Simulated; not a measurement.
Notes on Rb2ZrBr6

```
Zr Rb Br
1.0
     0.00000    5.24270    5.24270
     5.24270    0.00000    5.24270
     5.24270    5.24270    0.00000
Zr Rb Br
1 2 6
Direct
  0.00000 0.00000 0.00000
  0.25000 0.25000 0.25000
  0.75000 0.75000 0.75000
  0.76000 0.24000 0.24000
  0.24000 0.76000 0.24000
  0.24000 0.76000 0.76000
  0.76000 0.24000 0.76000
  0.24000 0.24000 0.76000
  0.76000 0.76000 0.24000
```

The numbers come from plane-wave PAW DFT: PBE, no spin polarisation, 420 eV, 4×4×4 Γ-centred k points, fermi-dirac occupations (width 0.1386 eV). Nothing was relaxed.

(1) Describe some of the short contacts.

(2) Which atom feels the largest force, and which way?

(3) Is it stable against the elements?

(4) Is there a gap, and of what kind?

(5) What does the stress say?

(6) Which element gives electrons and which takes them?

(7) What is the character of the valence top and the conduction bottom?

Origin: a known structure type with other elements, at an estimated volume, so it need not be a known compound. Caveats: atoms or cell far from equilibrium.

Answers

(1) Zr–Br at 2.52 Å: least valence density 0.51 e/Å³ and ELF 0.32 there. Rb–Br at 3.71 Å: least valence density 0.04 e/Å³ and ELF 0.02 there, a closed-shell (ionic or weak) contact. These are pseudo-fields; inside the PAW spheres they differ from the all-electron ones.

(2) The largest is on Br4 (and as large on other atoms): 1.53 eV/Å, components (1.53, 0.00, 0.00). It makes 180° with the line to a nearest neighbour, Zr1 at 2.52 Å, pointing away from it.

(3) -1.57 eV an atom against the elements' usual phases (free molecules for gases, crystals otherwise, with no correction for O₂ or N₂), so it is bound against them; other compounds may still compete. Relaxing would lower it.

(4) The gap is 2.90 eV, indirect (the least direct gap found is 2.93 eV).

(5) The pressure is 5.6 GPa (compression positive), so with the atoms held at these fractions the cell would first expand; the forces are large, so a full relaxation may end otherwise.

(6) Bader charges in e: Rb +0.86, Zr +2.13, Br -0.64. In the mean Zr gives up most and Br takes most.

(7) Within 0.7 eV of the edges, the states project mainly on Br p (98 %) below the gap and on Zr d (74 %) and Br p (20 %) above it.

Timing: the run behind this (9 atoms in its input) needed 75 s of wall time on one thread (processor not recorded). The program was a development build.
